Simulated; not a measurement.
Computed with an electronic-structure code, DFT PBE, scalar-relativistic, plane waves, PAW. All cells share a 420 eV cutoff and Γ-centred k meshes spaced at most about 0.3 Å⁻¹ (about 0.25 or finer for metals, 2π included). No spin polarisation.

Temperature and zero-point effects are left out.

Compare these two cells of B3F2, each relaxed at this level.

1.

Space group P4mm (No. 99). a = 3.328 Å, b = 3.328 Å, c = 4.684 Å, α = 90.00°, β = 90.00°, γ = 90.00°
```json
{"atom": "B", "site": "2c", "symmetry": "2mm.", "x": "0.5000", "y": "0.0000", "z": "0.8090"}
{"atom": "B", "site": "1a", "symmetry": "4mm", "x": "0.0000", "y": "0.0000", "z": "0.6886"}
{"atom": "F", "site": "2c", "symmetry": "2mm.", "x": "0.5000", "y": "0.0000", "z": "0.0985"}
```

2.

Space group P4mm (No. 99). a = 2.903 Å, b = 2.903 Å, c = 6.427 Å, α = 90.00°, β = 90.00°, γ = 90.00°
```json
{"atom": "B", "site": "2c", "symmetry": "2mm.", "x": "0.5000", "y": "0.0000", "z": "0.0020"}
{"atom": "B", "site": "1a", "symmetry": "4mm", "x": "0.0000", "y": "0.0000", "z": "0.1354"}
{"atom": "F", "site": "1a", "symmetry": "4mm", "x": "0.0000", "y": "0.0000", "z": "0.3485"}
{"atom": "F", "site": "1b", "symmetry": "4mm", "x": "0.5000", "y": "0.5000", "z": "0.7822"}
```

Task: Which would you expect to be lower, and how large is the difference?

Result: Cell 1 is lower, by 136 meV/atom. Cell 1 has space group P4mm (No. 99), 10.4 Å³/atom and no gap on its mesh; cell 2 has space group P4mm (No. 99), 10.8 Å³/atom and no gap. Counting F atoms around B (those within 1.25 times the shortest such distance or 1.15 times the sum of covalent radii; the shortest distance is added where it is long for a bond; a slash parts the counts of unlike sites), cell 1 has B 1/4 from 2.5 Å and cell 2 has B 1/2 from 2.0 Å. Cell 1 and cell 2 both hold B–B nets. In cell 1, B on a site of symmetry 2mm is surrounded by 1 F at 1.36 Å and 2 B at 1.76 Å; around B on a site of symmetry 4mm lie 4 B at 1.76 Å; F is surrounded by 1 B at 1.36 Å. In cell 2, B on a site of symmetry 2mm has 2 B at 1.69 Å, 2 F at 2.03 Å and 4 B at 2.05 Å; around B on a site of symmetry 4mm lie 1 F at 1.37 Å and 4 B at 1.69 Å; F on its first site has 1 B at 1.37 Å; 1 more site not described. Both come from invented guesses. Shaken at random and relaxed again, cell 1 falls into a cell with space group Pm (No. 6), 150 meV/atom lower and the lowest form computed, so it is a saddle point or a shallow minimum.

Weakly bound directions are ill-defined at this level, which has no dispersion term (P4mm at 10.4 Å³/atom, P4mm at 10.8 Å³/atom), and this can change margins and order among such cells. In P4mm at 10.4 Å³/atom, P4mm at 10.8 Å³/atom an odd number of electrons in the primitive cell allows no gap without spin; a larger cell or a magnetic state could open one. Cells without such a test can be saddle points. Some structure types and database cells were kept out of the candidates from the start, so a known form may be missing.
